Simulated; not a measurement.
An input:

```yaml
crystal:
  lattice:
    - [2.605294297, 0.0, 0.0]
    - [-1.3026471485, 2.2562510455, 0.0]
    - [0.0, 0.0, 4.4953298947]
  atoms:
    - { symbol: Fe, position: [0.3333333333, 0.6666666667, 0.25], spin: 2.896 }
    - { symbol: Fe, position: [0.6666666667, 0.3333333333, 0.75], spin: 2.896 }
hamiltonian:
  xc: r2scan
  pseudopotentials:
    kind: paw
    paw:
      Fe: "pseudopotentials/Fe.paw"
basis:
  ecutwfc: 500
  fft_grid_basis: typed
kpoints:
  mp_grid: { grid: [16, 16, 8], shift: [0, 0, 0] }
magnetization:
  spin_polarized: true
scf:
  occupations: { method: fermi_dirac, width: 0.05 }
  lower_state_search: "off"
output:
  stress: true
```

Terminal output

```
Engine: dft, x86_64-unknown-linux-gnu
Pseudopotentials: kind: paw
Pseudopotential: Fe, paw, valence charge 16, recommended cutoff 500 eV (meta_gga) 
Functional definition: r2SCAN
  parameter k0 = 0.174
  parameter k1 = 0.065
  parameter a1 = 4.9479
  exchange = r2scan_x(k0 = k0, k1 = k1, a1 = a1)
  correlation = r2scan_c
Crystal: 2 atoms, lattice volume = 26.424 Å³
Basis set: ecut = 500 eV, 665 PW (Γ), exchange–correlation on 80×80×144 points (64 copies of the dense FFT grid, shifted against one another)
Bands: 23, of which v1, the nominal top of the filled ones, is band 16 counted from 1 (15 counted from 0)
Symmetry: 24 space group operations
Space group: P63/mmc (ITA 194), of the structure as read, at distance tolerance 3.0e-5 Å
Magnetic group: BNS 194.263 (UNI 1493), of the structure as read, at distance tolerance 3.0e-5 Å
k-points: 150 of 2048
Non-local potential: Fe, projectors of the file, l = 0: 3, l = 1: 2, l = 2: 3, l = 3: 1
PAW form: soft (Blöchl's): semilocal exchange-correlation on the pseudo side does not see the compensation charge
PAW frozen core: Fe, regenerated for the run's functional (the file was generated under x = pbe(κ = 0.804, μ = 0.2195149727645171), c = pbe(β = 0.06672455060314922))
PAW one-centre angular grid: Fe, 590 points (default); XC on 160 Gauss nodes
Initial density: superposition of atomic densities (chi_scale 0.1, normalization cell)
Starting moments: Σ|m| = 5.792 μB on 2 of 2 sites
Initial wavefunctions: pseudopotential atomic-orbital guess
Functional: x = r2scan, c = r2scan; τ floored in thin density (d = 2e-4 eV/Å³)
iter 1 solved again at ethr=6.04e-4 eV; its pass at ethr=3.10e-3 eV (dr2=1.93e-1 eV) is discarded
SCF iter   1: F=-8971.098215 eV  HF=-8970.857667 eV  |F-HF|=2.41e-1  |Δ(HF+E_count)|=         —  Δρ=5.86e-2 (↑2.54e-2 ↓5.86e-2)  dr2=1.94e-1  dr2_τ=8.35e-3  dr2_m=4.16e-1  M=5.720 μB ∫|m|=5.843 μB  β_m=1.20  ethr=6.04e-4  ⟨swp⟩=1.0  Hψ=37292  notcnv=0
Mixer restart at iter 1: flushing history
spin=Collinear: Kerker preconditioning applied to the charge; magnetization (m = ρ↑ − ρ↓) channel mixes plain (no charge-response kernel on spin).
spin-set hold released at iteration 1 (the charge has settled, or the pull on large starting moments outlasts its swing): the magnetisation degrees of freedom join the quasi-Newton model from the next iteration; the mixer history was flushed
SCF iter   2: F=-8971.304463 eV  HF=-8971.041535 eV  |F-HF|=2.63e-1  |Δ(HF+E_count)|=   1.84e-1  Δρ=1.68e-2 (↑6.14e-3 ↓1.68e-2)  dr2=5.58e-2  dr2_τ=1.49e-3  dr2_m=1.25e-2  M=5.672 μB ∫|m|=6.042 μB  β_m=1.20  ethr=6.04e-4  ⟨swp⟩=2.7  Hψ=15521  notcnv=0  κ⁻¹=1.0e0(r=1)
SCF iter   3: F=-8971.346181 eV  HF=-8971.162980 eV  |F-HF|=1.83e-1  |Δ(HF+E_count)|=   1.21e-1  Δρ=9.18e-3 (↑6.69e-3 ↓9.18e-3)  dr2=2.63e-2  dr2_τ=2.87e-4  dr2_m=1.13e-3  M=5.678 μB ∫|m|=6.138 μB  β_m=1.20  ethr=1.74e-4  ⟨swp⟩=2.5  Hψ=14344  notcnv=0  defer=228  κ⁻¹=1.7e-2(r=2)
SCF iter   4: F=-8971.377711 eV  HF=-8971.323349 eV  |F-HF|=5.44e-2  |Δ(HF+E_count)|=   1.60e-1  Δρ=5.46e-3 (↑4.66e-3 ↓5.46e-3)  dr2=7.33e-3  dr2_τ=1.77e-4  dr2_m=1.53e-4  M=5.694 μB ∫|m|=6.203 μB  β_m=1.20  ethr=8.22e-5  ⟨swp⟩=2.4  Hψ=15035  notcnv=0  defer=257  κ⁻¹=6.2e-3(r=3)
SCF iter   5: F=-8971.388096 eV  HF=-8971.380199 eV  |F-HF|=7.90e-3  |Δ(HF+E_count)|=   5.68e-2  Δρ=3.62e-3 (↑3.40e-3 ↓3.62e-3)  dr2=3.07e-3  dr2_τ=4.92e-5  dr2_m=1.07e-4  M=5.705 μB ∫|m|=6.231 μB  β_m=1.20  ethr=2.29e-5  ⟨swp⟩=2.3  Hψ=14740  notcnv=0  defer=302  κ⁻¹=9.4e-4(r=4)
SCF iter   6: F=-8971.390641 eV  HF=-8971.388081 eV  |F-HF|=2.56e-3  |Δ(HF+E_count)|=   7.88e-3  Δρ=2.27e-3 (↑1.71e-3 ↓2.27e-3)  dr2=9.24e-4  dr2_τ=1.95e-5  dr2_m=8.18e-5  M=5.706 μB ∫|m|=6.236 μB  β_m=1.20  ethr=9.59e-6  ⟨swp⟩=2.3  Hψ=13275  notcnv=0  defer=309  κ⁻¹=7.0e-4(r=5)
SCF iter   7: F=-8971.391684 eV  HF=-8971.390823 eV  |F-HF|=8.61e-4  |Δ(HF+E_count)|=   2.74e-3  Δρ=6.90e-4 (↑6.45e-4 ↓6.90e-4)  dr2=1.83e-4  dr2_τ=1.65e-6  dr2_m=3.52e-6  M=5.709 μB ∫|m|=6.239 μB  β_m=1.20  ethr=2.89e-6  ⟨swp⟩=2.0  Hψ=14010  notcnv=0  defer=319  κ⁻¹=1.0e-4(r=6)
SCF iter   8: F=-8971.391815 eV  HF=-8971.391698 eV  |F-HF|=1.17e-4  |Δ(HF+E_count)|=   8.75e-4  Δρ=4.87e-4 (↑4.00e-4 ↓4.87e-4)  dr2=5.99e-5  dr2_τ=6.27e-7  dr2_m=4.32e-6  M=5.707 μB ∫|m|=6.231 μB  β_m=1.20  ethr=5.72e-7  ⟨swp⟩=2.0  Hψ=13966  notcnv=0  defer=319  κ⁻¹=5.8e-5(r=7)
SCF iter   9: F=-8971.391847 eV  HF=-8971.391822 eV  |F-HF|=2.49e-5  |Δ(HF+E_count)|=   1.24e-4  Δρ=2.76e-4 (↑2.76e-4 ↓2.46e-4)  dr2=3.24e-5  dr2_τ=2.07e-7  dr2_m=6.33e-7  M=5.706 μB ∫|m|=6.228 μB  β_m=1.20  ethr=1.87e-7  ⟨swp⟩=2.0  Hψ=11800  notcnv=0  defer=319  κ⁻¹=2.3e-5(r=8)
SCF iter  10: F=-8971.391856 eV  HF=-8971.391857 eV  |F-HF|=1.44e-6  |Δ(HF+E_count)|=   3.54e-5  Δρ=1.42e-4 (↑1.42e-4 ↓1.17e-4)  dr2=1.06e-5  dr2_τ=8.93e-8  dr2_m=9.95e-8  M=5.706 μB ∫|m|=6.228 μB  β_m=1.20  ethr=1.01e-7  ⟨swp⟩=2.4  Hψ=10533  notcnv=0  defer=319  κ⁻¹=2.4e-5(r=8)
SCF iter  11: F=-8971.391859 eV  HF=-8971.391859 eV  |F-HF|=3.94e-7  |Δ(HF+E_count)|=   2.23e-6  Δρ=6.52e-5 (↑5.83e-5 ↓6.52e-5)  dr2=1.85e-6  dr2_τ=4.03e-8  dr2_m=3.38e-8  M=5.706 μB ∫|m|=6.229 μB  β_m=1.20  ethr=3.30e-8  ⟨swp⟩=2.0  Hψ=11320  notcnv=0  defer=319  κ⁻¹=2.1e-5(r=8)
SCF iter  12: F=-8971.391861 eV  HF=-8971.391859 eV  |F-HF|=1.14e-6  |Δ(HF+E_count)|=   1.21e-7  Δρ=4.78e-5 (↑4.42e-5 ↓4.78e-5)  dr2=6.73e-7  dr2_τ=1.49e-8  dr2_m=8.79e-8  M=5.706 μB ∫|m|=6.229 μB  β_m=1.20  ethr=5.78e-9  ⟨swp⟩=2.1  Hψ=9854  notcnv=0  defer=319  κ⁻¹=2.6e-5(r=8)
SCF iter  13: F=-8971.391861 eV  HF=-8971.391859 eV  |F-HF|=1.39e-6  |Δ(HF+E_count)|=   1.66e-7  Δρ=9.77e-6 (↑9.36e-6 ↓9.77e-6)  dr2=2.78e-8  dr2_τ=1.40e-9  dr2_m=7.40e-9  M=5.706 μB ∫|m|=6.229 μB  β_m=1.20  ethr=3.13e-10  ⟨swp⟩=3.0  Hψ=27917  notcnv=0  κ⁻¹=7.5e-6(r=8)
SCF iter  14: F=-8971.391861 eV  HF=-8971.391860 eV  |F-HF|=8.48e-7  |Δ(HF+E_count)|=   6.23e-7  Δρ=8.20e-6 (↑8.20e-6 ↓6.30e-6)  dr2=1.10e-8  dr2_τ=9.44e-10  dr2_m=5.55e-9  M=5.706 μB ∫|m|=6.229 μB  β_m=1.20  ethr=8.69e-11  ⟨swp⟩=4.0  Hψ=22250  notcnv=0  κ⁻¹=2.8e-6(r=8)
SCF iter  15: F=-8971.391861 eV  HF=-8971.391861 eV  |F-HF|=9.35e-8  |Δ(HF+E_count)|=   8.56e-7  Δρ=3.93e-6 (↑3.93e-6 ↓2.41e-6)  dr2=3.96e-9  dr2_τ=1.41e-10  dr2_m=3.98e-10  M=5.706 μB ∫|m|=6.229 μB  ethr=3.43e-11  ⟨swp⟩=4.0  Hψ=22541  notcnv=0
SCF 1 converged in 15 iterations: F = -8971.391861 eV  dr2 = 3.96e-9
this state was not tested for a lower state beside it, because the mixer in use, unlike msr1, does not test its closes by its own steps (another_mixer; see scf.mixing.algorithm and scf.lower_state_search)
SCF converged after 15 iterations
Magnetization: 5.7063 μB (18.8532 up, 13.1468 down)
Absolute magnetization: 6.2293 μB (∫|ρ↑−ρ↓|, with the PAW one-centre terms)
Spin contamination: 0.2242 ħ² per cell (⟨S²⟩ above its minimum at these occupations)
Per-site moments (μB) at R_I (Å): [(2.973698085061179, 1.074683897503755), (2.9736980850611787, 1.074683897503755)]
Free energy (F): -8971.391861 eV
Harris-Foulkes:  -8971.391861 eV  (|F-HF|=9.35e-8)
Internal energy: -8971.375363 eV  (E = F + TS)
E sigma→0 (E₀):  -8971.383612 eV
Entropy (-TS):   -0.016497 eV (-8.249 meV/atom)
Fermi energy:    15.907840 eV
--- Per-component energies (eV) ---
  E_band       = -560.352181
  E_kinetic    = 690.885490
  E_local      = -4506.251880  (includes V_loc(G=0)·N_el)
  E_nonlocal   = 450.352964
  E_hartree    = 1879.485298
  E_xc         = -223.282878
  E_vxc        = -331.486295  (∫ρ·V_xc dr)
  E_paw        = -2760.360851  (= ΣΔE_a)
  E_vpaw       = -646.750502  (= ΣTr[D̂ρ^β])
  E_aug_tail   = 0.000554  (compensation charges beyond the density's cutoff)
  E_vtau       = 23.931399  (kinetic-family band-sum trace: ∫τ·v_τ [+ j·A + Jᵃ·Aᵃ] dr)
  E_ewald      = -4501.625111
  E_core_change = -0.578950  (= ΣΔE_core)
  E_smearing   = -0.016497  (= −TS)
  E_closure    = 0.000000  (closes the sum)
  Σ components = -8971.391861   (vs F -8971.391861, Δ=0.00e0)
--- Stress (GPa, compression-positive) ---
      -11.544959      -0.000000       0.000000
        0.000000     -11.544959       0.000000
        0.000000       0.000000      -9.911929
  P = ⅓ Tr σ = -11.0006 GPa (-110.006 kbar)
```

Launched by

```sh
dft run input.yaml --threads 1 --pin off --max-ram 3584MiB --backend cpu --events-out ev --progress --plain --runs-dir out
```

On 1 thread of Intel(R) Xeon(R) Platinum 8259CL CPU @ 2.50GHz (Skylake/Cascade Lake) (shared host) this took about 44 s of wall time and 44 s of CPU time.
